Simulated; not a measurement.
This run works on a generated trial structure, not on a known crystal.

Input and command of a plane-wave DFT calculation:

```yaml
crystal:
  lattice:
    - [-3.33794156, 3.33794156, 4.72453754]
    - [3.33794156, -3.33794156, 4.72453754]
    - [3.33794156, 3.33794156, -4.72453754]
  atoms:
    - { symbol: Cs, position: [0.75, 0.25, 0.5] }
    - { symbol: Cs, position: [0.25, 0.75, 0.5] }
    - { symbol: Cu, position: [0.0, 0.0, 0.0] }
    - { symbol: Cu, position: [0.5, 0.5, 0.0] }
    - { symbol: Ag, position: [0.24105102, 0.74105102, 0.98210204] }
    - { symbol: Ag, position: [0.74105102, 0.75894898, 0.5] }
    - { symbol: Ag, position: [0.25894898, 0.24105102, 0.5] }
    - { symbol: Ag, position: [0.75, 0.75, 0.0] }
    - { symbol: Ag, position: [0.75894898, 0.25894898, 0.01789796] }
    - { symbol: Ag, position: [0.25, 0.25, 0.0] }
basis:
  ecutwfc: 420
kpoints:
  mp_grid: { grid: [4, 4, 4] }
hamiltonian:
  xc: pbe
scf:
  occupations: { method: gaussian, width: 0.2 }
  lower_state_search: "off"
output:
  forces: true
  stress: true
  eigenvalues: true
relax:
  adjacent_minimum: "off"
  f_tol: 0.08
  max_steps: 16
  cell: { stress_tol: 0.8 }
```

```bash
dft run input.yaml --threads 1 --pin off --max-ram 2560MiB --backend cpu --events-out ev --progress --plain --runs-dir out
```

Processor: Arm Neoverse V2, 1 thread, on a host shared with other jobs.

Task: How long does it run, and how much memory does it take?

Result: About 110 s, peak memory 0.71 GiB. It solves 102 bands at 13 k points (after reduction by symmetry) with about 5209 plane waves (on the last cell), in 40 SCF iterations over 5 ionic steps.
